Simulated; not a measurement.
# GaBAs2: computed properties

Computed with DFT PBE, scalar-relativistic, plane waves, PAW.

Settings: cutoff 420 eV, Γ-centred mesh 12×12×12 on the computed 4-atom cell, Gaussian smearing of 0.01 eV; no spin polarisation.

The structure is relaxed at this level of theory with its symmetry kept, and needn't be the ground state of this composition.

```cif
data_structure
_symmetry_space_group_name_H-M 'R3m:H'
_symmetry_Int_Tables_number 160
_cell_length_a 3.7256
_cell_length_b 3.7256
_cell_length_c 18.5830
_cell_angle_alpha 90.000
_cell_angle_beta 90.000
_cell_angle_gamma 120.000
_cell_volume 223.38
loop_
_atom_site_label
_atom_site_type_symbol
_atom_site_symmetry_multiplicity
_atom_site_Wyckoff_symbol
_atom_site_fract_x
_atom_site_fract_y
_atom_site_fract_z
_atom_site_occupancy
Ga1 Ga 3 a 0.33333 0.66667 0.16586 1
B1 B 3 a 0.66667 0.33333 0.33140 1
As1 As 3 a 0.66667 0.33333 0.21965 1
As2 As 3 a 0.33333 0.66667 0.03309 1
```

| Item | Value |
| --- | --- |
| Space group | R3m (No. 160) |
| Volume per atom | 125.6 bohr³ |
| Formation energy from the elements' standard states (uncorrected) | +0.035 eV/atom |
| Kohn–Sham band gap | 0.21 eV |
| Orbital (Löwdin) character of the top 1 eV of the valence band | As 4p 72 %, Ga 4p 20 % |
| Orbital (Löwdin) character of the lowest 1 eV of the conduction band | B 2p 29 %, B 2s 17 %, As 4p 17 %, As 4s 16 %, Ga 4p 10 %, unprojected 7 % |
| Bader charge by site (e) | Ga (1 in the cell) 0.65, B (1 in the cell) 0.14, As (1 in the cell) -0.56, As (1 in the cell) -0.22 |

Another cell of GaBAs2 relaxed alike, in P-4m2, lies 32 meV/atom lower, so this cell isn't the stable form at this level.

The cell was found from a structure generator's guess, not taken from experiment. Kohn–Sham gaps at this level usually fall short of measured ones. Löwdin shares on free-atom orbitals overweight diffuse shells in the empty bands.

Wall time of the runs with 4 atoms in the input, where recorded: PBE cell relaxation (2 runs), 85 s to 2.6 min each; PBE single point, 3.5 min. They ran on one thread of Intel Xeon Platinum 8259CL (Skylake/Cascade Lake). Launch command: `dft run input.yaml --threads 1 --pin off --max-ram 2560MiB --backend cpu --events-out ev --progress --plain --runs-dir out`. Each time covers all that its run computed. The hosts were shared with other jobs. The program was a development build.
